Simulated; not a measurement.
2 distorted cells of Bi, built from the bcc lattice (two-atom cell). Computed with DFT, PBE, all-electron full-potential LAPW, scalar-relativistic valence, Dirac core shells, point nucleus. Occupations are Fermi–Dirac at 0.15 eV on a coarse k-mesh, 2×2×2 (shift 0.5, 0.5, 0.5 mesh steps); the results hold for that mesh. In metals such a mesh can move stress, forces and moments by their own size. The run is spin-unpolarised.

Task: Rank the cells by free energy an atom on this mesh, lowest first.
A.
32.63 Å³ an atom
```yaml
crystal:
  lattice:
    - [3.90056, 0.15754, -0.05742]
    - [0.15754, 4.06281, -0.02467]
    - [-0.05742, -0.02467, 4.12549]
  atoms:
    - { symbol: Bi, position: [0.58049, 0.62682, 0.67152] }
    - { symbol: Bi, position: [0.00504, 0.13741, 0.11069] }
```
B.
29.77 Å³ an atom
```yaml
crystal:
  lattice:
    - [3.94975, 0.06409, -0.10256]
    - [0.06409, 3.78494, -0.03181]
    - [-0.10256, -0.03181, 3.98646]
  atoms:
    - { symbol: Bi, position: [0.06672, 0.32827, 0.12673] }
    - { symbol: Bi, position: [0.39116, 0.98946, 0.45782] }
```

Result: A (lowest), B (+2.56 eV an atom).

From the lowest up, pressure and r.m.s. force: -1.1 GPa, 0.64 eV/Å; 43.1 GPa, 19.03 eV/Å.
